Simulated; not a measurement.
The elements of this relaxed trial crystal are hidden behind letters.

```
lattice vectors (Å)
   2.5715   -3.5570    0.0000
   2.5715    3.5570    0.0000
   0.0000    0.0000    2.6291
fractional positions
X 0.0000 0.0000 0.0000
X 0.0000 0.5000 0.5000
X 0.5000 0.0000 0.5000
Z 0.5000 0.5000 0.0000
```

All numbers below come from DFT PBE, scalar-relativistic, plane waves, PAW. Plane waves to 420 eV, a 12×12×18 mesh through Γ for the 4-atom cell and 0.10 eV Gaussian smearing; collinear spin.

```
Space group                                 : Cmmm (No. 65)
Conventional cell                           : a = 5.143 Å, b = 7.114 Å, c = 2.629 Å
Volume per atom                             : 12.02 Å³
Density                                     : 12.45 g/cm³
Energy over the elements                    : +0.12 eV/atom
Gap on the 12×12×18 mesh of the 4-atom cell : 0 eV (a metal)
Net moment per atom                         : 0.62 μB
```

Energies are uncorrected and count from the elements' standard states at the same level.

**Question.** X is a d-block element of period 4 and Z is a d-block element of period 6. Which elements are they?

**Answer.** X = Co, Z = W, so the formula is Co3W. Density times volume gives a mean mass of 12.45 × 12.02/1.6605 = 90.1 u per atom, and this set has 90.2 u. Co on a site of symmetry mmm is surrounded by 10 Co at 2.56–2.63 Å and 2 W at 2.57 Å; around Co on a site of symmetry 2/m lie 4 W at 2.56 Å and 8 Co at 2.56–2.63 Å; W is surrounded by 10 Co at 2.56–2.57 Å and 2 W at 2.63 Å. Other sets within the hints have nearly the same mass, so mass alone doesn't settle it; this one was computed.

Spin–orbit coupling, which can matter for W, is left out. Another magnetic order may lie lower. A later test with randomly moved atoms came back to the same energy, though modes that don't fit the test's cell weren't probed.

Wall times with 4 atoms in the input, where recorded: PBE single point, 12 s; PBE cell relaxation, 5.6 min. They ran on 4 threads of Intel Xeon at 2.7 GHz. Launch command: `dft run input.yaml --threads 4 --pin off --max-ram 8192MiB --backend cpu --events-out ev --progress --plain --runs-dir out`. The times give a sense of scale, and aren't a controlled comparison. The hosts were shared, and the program was a development build.
